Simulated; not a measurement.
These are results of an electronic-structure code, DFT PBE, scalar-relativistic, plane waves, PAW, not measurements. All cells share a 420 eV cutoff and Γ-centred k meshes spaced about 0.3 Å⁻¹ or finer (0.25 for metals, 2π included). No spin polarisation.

Temperature and zero-point effects are left out.

Two relaxed structures of AlGaN2:

A.

Space group Pna2_1 (No. 33). a = 5.495 Å, b = 6.340 Å, c = 5.142 Å, α = 90.00°, β = 90.00°, γ = 90.00°
| atom | site | symmetry | x | y | z |
| --- | --- | --- | --- | --- | --- |
| Al | 4a | 1 | 0.0821 | 0.1251 | 0.0007 |
| Ga | 4a | 1 | 0.0849 | 0.6248 | 0.0011 |
| N | 4a | 1 | 0.4113 | 0.1310 | 0.8863 |
| N | 4a | 1 | 0.9222 | 0.8809 | 0.8719 |

B.

Space group Pmc2_1 (No. 26). a = 3.174 Å, b = 5.488 Å, c = 5.142 Å, α = 90.00°, β = 90.00°, γ = 90.00°
```csv
atom,site,symmetry,x,y,z
Al,2a,m..,0.0000,0.8343,0.5006
Ga,2b,m..,0.5000,0.3315,0.5012
N,2a,m..,0.0000,0.1590,0.3717
N,2b,m..,0.5000,0.6739,0.3865
```

**Question.** Which would you expect to be lower, and how large is the difference?

**Answer.** They are level within the accuracy (1 meV/atom apart, with A the lower in these runs). A has Al and Ga ordered on wurtzite sites, space group Pna2_1 (No. 33), 11.2 Å³/atom and a gap of 2.86 eV on its mesh; B has Al and Ga ordered on wurtzite sites, space group Pmc2_1 (No. 26), 11.2 Å³/atom and a gap of 2.84 eV. Counting N atoms around Al and Ga (those within 1.25 times the shortest such distance or 1.15 times the sum of covalent radii), A and B both have Al 4, Ga 4. Both come from trial cells of a structure search.

Kohn–Sham gaps at this level usually fall short of measured ones. With atoms moved at random, A and B came back.

Cost: of two of the runs behind this (PBE cell relaxation; inputs of 8 to 16 atoms), the shorter took 1.7 min of wall time and the longer 5.3 min, on one thread of Intel Xeon at 2.5 GHz (Skylake/Cascade Lake). Launch command: `dft run input.yaml --threads 1 --pin off --max-ram 2560MiB --backend cpu --events-out ev --progress --plain --runs-dir out`. The hosts were shared, and the program was a development build.
